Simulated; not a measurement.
**Ti2Sb2C, a cell with a point defect**

```
Ti Sb C
1.0
     2.05508    3.64420   -0.01823
    -2.10521    3.67314    0.03826
    -0.08598    0.01761    6.17657
Ti Sb C
2 2 1
Cartesian
  -0.0640 2.3159 1.5449
  -0.1501 4.8011 4.6568
  1.9295 3.5984 6.0879
  -0.0083 0.0888 3.1816
  0.0038 5.0198 0.8828
```

Method: PBE, collinear spin; PAW, plane waves to 420 eV, 5×5×3 (shifted by 0, 0.5, 0.5 steps) mesh, fermi-dirac occupations (width 0.0705 eV), atoms fixed.

The state carries no moments; the state need not be the lowest.

Problem. Is there a gap?

Solution. It is a metal, with about 4.3 states/eV a cell as the mean within 0.25 eV of the Fermi level, mostly Ti d (72 %).

Problem. What does the stress say?

Solution. The pressure is -0.2 GPa (compression positive), so with the atoms held at these fractions the cell is close to zero pressure; the forces are large, so a full relaxation may end otherwise. The principal stresses -3.7, -1.9, 4.9 GPa differ, so its shape would change too.

Problem. Describe some of the short contacts.

Solution. Ti–C at 2.29 Å: least valence density 0.47 e/Å³ and ELF 0.43 there. Sb–C at 2.42 Å: least valence density 0.41 e/Å³ and ELF 0.39 there. Ti–Sb at 2.65 Å: least valence density 0.38 e/Å³ and ELF 0.37 there. These are pseudo-fields; inside the PAW spheres they differ from the all-electron ones.

Problem. Is it stable against the elements?

Solution. 0.53 eV an atom against the elements' usual phases (free molecules for gases, crystals otherwise, with no correction for O₂ or N₂), so at this geometry it isn't bound against them. Relaxing would lower it.

Problem. Which atom feels the largest force, and which way?

Solution. The largest is on Ti2: 1.62 eV/Å, components (0.65, 0.58, 1.37). It makes 28° with the line to a nearest neighbour, C5 at 2.42 Å, pointing towards it.

Problem. Which element gives electrons and which takes them?

Solution. Bader charges in e: Ti +1.20 to +1.35, Sb -0.95 to -0.28, C -1.31. In the mean Ti gives up most and C takes most.

Origin: a cell with a point defect, so it need not be a known compound. Caveats: the k mesh is coarse if the cell is a metal; atoms or cell far from equilibrium.

Time and hardware: the run behind this (5 atoms in its input) took 80 s (wall time) on one thread (processor not recorded). The program was a development build.
